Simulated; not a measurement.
# SrCd2As2: the cost of one run

Method: reference: DFT, PBE, plane waves, PAW.

**1. Starting point**

The structure is trigonal, space group P-3m1 (No. 164). Conventional cell: a = 4.478 Å, b = 4.478 Å, c = 7.448 Å, α = 90.00°, β = 90.00°, γ = 120.00°. Around Sr (site symmetry -3m) lie 6 As at 3.19 Å. Cd (site symmetry 3m) has 4 As at 2.73 to 2.84 Å as nearest neighbours. Around As (site symmetry 3m) lie 4 Cd at 2.73 to 2.84 Å and 3 Sr at 3.19 Å.

Coordinates:

```
Sr Cd As
1.0
     4.47783    0.00000    0.00000
    -2.23891    3.87791    0.00000
     0.00000    0.00000    7.44829
Sr Cd As
1 2 2
Cartesian
  0.0000 0.0000 0.0000
  0.0000 2.5853 4.7068
  2.2389 1.2926 2.7415
  2.2389 1.2926 5.5774
  0.0000 2.5853 1.8709
```

**2. Reference**

Contents of input.yaml:

```yaml
crystal:
  lattice:
    - [4.4778272668, 0.0, 0.0]
    - [-2.2389136334, 3.8779121668, 0.0]
    - [0.0, 0.0, 7.4482894744]
  atoms:
    - { symbol: Sr, position: [0.0, 0.0, 0.0] }
    - { symbol: Cd, position: [0.3333333333, 0.6666666667, 0.6319345142] }
    - { symbol: Cd, position: [0.6666666667, 0.3333333333, 0.3680654858] }
    - { symbol: As, position: [0.6666666667, 0.3333333333, 0.7488200032] }
    - { symbol: As, position: [0.3333333333, 0.6666666667, 0.2511799968] }
kpoints:
  mp_grid: { grid: [6, 6, 2] }
hamiltonian:
  xc: pbe
scf:
  occupations: { method: fixed }
  n_extra_bands: 5
output:
  forces: true
  stress: true
  eigenvalues: true
```

Started as:

```bash
> dft run input.yaml --threads 4 --pin off --max-ram 4608MiB --backend cpu --events-out ev --progress --plain --runs-dir out
```

What time and memory should one allow on 4 threads of Intel Xeon at 2.50GHz (Skylake/Cascade Lake), shared host?

About 5.2 s, with a peak of 0.51 GiB.
